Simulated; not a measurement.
**TaNO at a changed volume: Ta-181 nuclear quadrupole resonance**

Cell: an entry of the Crystallography Open Database (COD), relaxed with PBE at fixed cell and then changed (volume scaled by 0.94, ions relaxed).

Space group C2/m (No. 12); a = 12.7211, b = 3.8115, c = 6.5881 Å, β = 107.41°.

| site | Wyckoff | site symmetry | x | y | z |
| --- | --- | --- | --- | --- | --- |
| Ta1 | 4i | m | 0.6024 | 0.0000 | 0.2050 |
| Ta3 | 4i | m | 0.3098 | 0.0000 | 0.1981 |
| N5 | 4i | m | 0.7608 | 0.0000 | 0.1506 |
| N7 | 4i | m | 0.4447 | 0.0000 | 0.1337 |
| O9 | 4i | m | 0.1371 | 0.0000 | 0.2197 |
| O11 | 4i | m | 0.3685 | 0.0000 | 0.4948 |

One atom of each set is listed; the run and its k-mesh use a cell of 12 atoms with edges of 6.64, 6.64, 6.59 Å.

Level of theory: DFT, PBE, plane waves and PAW, scalar-relativistic, 420 eV cutoff, Γ-centred 8×8×5 k-points, Fermi–Dirac smearing 0.02 eV.

Ta-181: I = 7/2, Q = 3170 mb (year-2017 value). Static lattice, zero field.

Problem. At which frequencies do the Ta-181 NQR lines lie?

Solution. For I = 7/2 and η = 0 the lines are |C_Q|/14 times 1, 2 and 3; η shifts the lowest up most. At large η the states mix, and weaker lines appear at sums of the main ones; lines under 5 % of the strongest are left out.

```csv
site,atoms,V_zz (10²¹ V/m²),C_Q (MHz),η,line frequencies (MHz)
Ta1,2,4.95,379,0.48,"43.8, 50.2, 79.3, 94.0"
Ta3,2,12.56,963,0.43,"104.4, 128.6, 202.4, 233.0"
```

Without spin–orbit coupling the gradients at and beside Ta can be off by some per cent, at some sites by more. With these PAW files V_zz is typically within 2 to 3 % of all-electron values, but misses above 10 % occur on Ta. At this changed cell the PBE pressure is 19 GPa.

The run behind this (12 atoms in its input) took 44 s of wall time on 4 threads of Intel Xeon 6975P-C (Granite Rapids), with a peak memory of 1.1 GiB. Command: `dft run input.yaml --threads 4 --pin off --max-ram 8192MiB --backend cpu --events-out ev --progress --plain --runs-dir out`. The host was shared with other jobs. The program was a development build.
